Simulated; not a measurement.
## Li started on a Nb site and Li started on a Nb site, 5.64 Å apart on the ideal sites in cubic perovskite KNbO3, 40 atoms, charge 0

Theory: DFT, PBEsol, PAW, plane waves.

Command:

```sh
dft run in.yaml --threads 8 --pin off --max-ram 13300MiB --runs-dir r --events-out ev --progress --plain
```

The input less its lattice and atoms:

```yaml
crystal:
  symmetry: { detect: false }
kpoints:
  mp_grid: { grid: [1, 1, 1], shift: [0.25, 0.25, 0.25] }
hamiltonian:
  xc: pbesol
scf:
  occupations: { method: fermi_dirac, width: 0.01 }
relax:
  f_tol: 0.03
  max_steps: 80
  escape_saddle: false
  adjacent_minimum: "off"
output:
  forces: true
  eigenvalues: true
  populations: true
```

Start:

```
K Li Nb O
1.0
     7.97296    0.00000    0.00000
     0.00000    7.97296    0.00000
     0.00000    0.00000    7.97296
K Li Nb O
8 2 6 24
Direct
  0.99756 0.99700 0.00067
  0.99414 0.00125 0.49661
  0.00119 0.49896 0.00447
  0.00163 0.49910 0.50119
  0.50210 0.99644 0.00271
  0.49700 0.00129 0.49901
  0.49863 0.50003 0.99721
  0.50322 0.49652 0.50219
  0.25151 0.25011 0.25080
  0.25033 0.75328 0.75569
  0.25625 0.24594 0.75319
  0.24738 0.74942 0.25150
  0.74845 0.25040 0.25035
  0.75113 0.24504 0.74505
  0.75137 0.75159 0.24650
  0.74856 0.74873 0.75136
  0.24909 0.25022 0.99733
  0.24972 0.24716 0.49830
  0.25400 0.75216 0.99895
  0.25005 0.75101 0.49845
  0.75445 0.24970 0.00138
  0.75203 0.24938 0.49788
  0.75070 0.74821 0.00114
  0.75237 0.74554 0.50262
  0.00335 0.24697 0.24609
  0.99796 0.24940 0.75529
  0.99806 0.74779 0.24930
  0.00294 0.74523 0.74913
  0.50168 0.25020 0.25230
  0.50164 0.25047 0.74895
  0.49908 0.74712 0.24922
  0.50023 0.75070 0.74963
  0.25187 0.99881 0.24605
  0.25162 0.00330 0.74853
  0.24603 0.50489 0.24914
  0.24955 0.50169 0.75157
  0.75116 0.00301 0.24766
  0.74928 0.99848 0.74806
  0.74842 0.50181 0.25055
  0.75003 0.49741 0.74656
```

Steps:

```csv
step,energy less the first (eV),largest force component (eV/Å)
start,0.000,1.644
1,-0.737,0.697
2,-0.800,0.238
3,-0.880,0.132
4,-0.886,0.270
5,-0.903,0.152
6,-0.909,0.158
7,-0.937,0.266
8,-1.187,1.412
9,-2.439,2.012
10,-4.141,0.798
11,-4.495,1.981
12,-4.614,2.275
13,-4.929,1.240
14,-4.978,0.399
15,-5.070,0.483
16,-5.147,0.197
17,-5.157,0.070
18,-5.161,0.064
19,-5.162,0.042
20,-5.163,0.048
21,-5.164,0.012
```

A structure on the way, about -4.49 eV from the start:

```xyz
40
Lattice="7.9730 0.0000 0.0000 0.0000 7.9730 0.0000 0.0000 0.0000 7.9730" Properties=species:S:1:pos:R:3 pbc="T T T"
K     0.0476    7.9674    7.9487
K     7.9099    0.0152    3.9473
K     7.7573    3.9399    7.9498
K     0.0283    4.0014    3.9676
K     3.9442    0.0064    7.9482
K     4.0377    0.0308    3.9635
K     4.2189    3.9958    0.0367
K     3.9574    4.0028    3.9811
Li    2.0039    2.0207    1.9406
Li    2.0131    5.9736    6.0000
Nb    1.9316    1.6907    5.6358
Nb    2.0116    6.2902    2.3148
Nb    5.9960    2.0572    1.9103
Nb    5.9322    2.0001    5.9136
Nb    5.9853    6.0389    1.9602
Nb    6.0033    5.9880    5.9561
O     2.0556    2.6627    7.6261
O     2.0206    2.1394    3.9085
O     1.9599    5.1525    0.4210
O     1.9908    5.9085    4.0614
O     5.9860    1.9778    7.9068
O     5.9873    1.9933    3.9854
O     5.9774    5.9926    0.0844
O     5.9885    5.9693    3.9666
O     7.9100    2.0131    1.9566
O     0.0457    1.9263    5.8843
O     0.0487    6.0514    2.0927
O     7.9225    5.8640    6.1289
O     4.0485    2.0254    1.9506
O     3.9297    1.9271    5.8928
O     3.9525    6.0380    2.0811
O     4.0580    5.8408    6.1095
O     1.9969    0.0465    1.8438
O     2.0181    7.9376    6.0341
O     1.9557    4.2795    1.3515
O     2.0451    3.5986    6.7524
O     5.9746    7.9688    1.9873
O     5.9761    0.0114    5.9989
O     5.9772    4.0449    2.0030
O     5.9808    3.9041    5.9711
```

End:

```xyz
40
Lattice="7.9730 0.0000 0.0000 0.0000 7.9730 0.0000 0.0000 0.0000 7.9730" Properties=species:S:1:pos:R:3 pbc="T T T"
K     7.9607    7.9682    7.9642
K     7.9303    7.9634    3.9800
K     7.6797    3.9284    7.9184
K     7.9604    3.9748    3.9844
K     4.0046    7.9674    0.0047
K     4.0356    7.9723    3.9901
K     4.2859    4.0347    0.0511
K     4.0049    3.9882    3.9842
Li    1.9962    1.8724    2.1084
Li    1.9960    6.0918    5.8613
Nb    1.9420    1.7552    5.7450
Nb    2.0500    6.2085    2.2249
Nb    5.9825    1.9389    2.0397
Nb    5.9191    2.0139    6.0038
Nb    6.0464    5.9480    1.9641
Nb    5.9831    6.0228    5.9281
O     2.1061    2.7851    7.7116
O     1.9919    2.0946    3.9827
O     1.8880    5.1752    0.2595
O     2.0007    5.8692    3.9872
O     5.9631    1.9400    7.9217
O     5.9723    1.9634    4.0009
O     6.0026    6.0238    0.0486
O     5.9936    6.0010    3.9694
O     7.8911    2.0783    1.9009
O     0.0338    2.0133    6.0026
O     0.0500    5.9829    1.9996
O     7.8914    5.8839    6.0683
O     4.0746    2.0809    1.9036
O     3.9429    1.9803    5.9701
O     3.9587    5.9507    1.9673
O     4.0745    5.8871    6.0705
O     2.0009    7.9708    1.8855
O     1.9914    7.9659    6.0841
O     1.8876    4.2417    1.1943
O     2.1053    3.7200    6.7779
O     5.9938    7.9526    2.0179
O     5.9727    0.0112    5.9528
O     6.0028    4.0320    2.0407
O     5.9632    3.9321    5.9299
```

Self-consistency was reached.

Time: 46 s of wall time on a shared host.

Question: How much energy did the relaxation gain, and which atom moved most?

Answer: 5.16 eV in 21 steps, from a start with small random displacements (the gain also holds any tilting of the ideal host); atom 19 (O) moved 0.88 Å, the median atom 0.08 Å (drift of the whole cell removed).

The run had no spin, and a state with a moment may lie lower. The one k point has no symmetry partners, which can distort the end along one axis.

Hardware: 8 threads of Intel Xeon 6975P-C. The machine was shared, and the program was a development build.
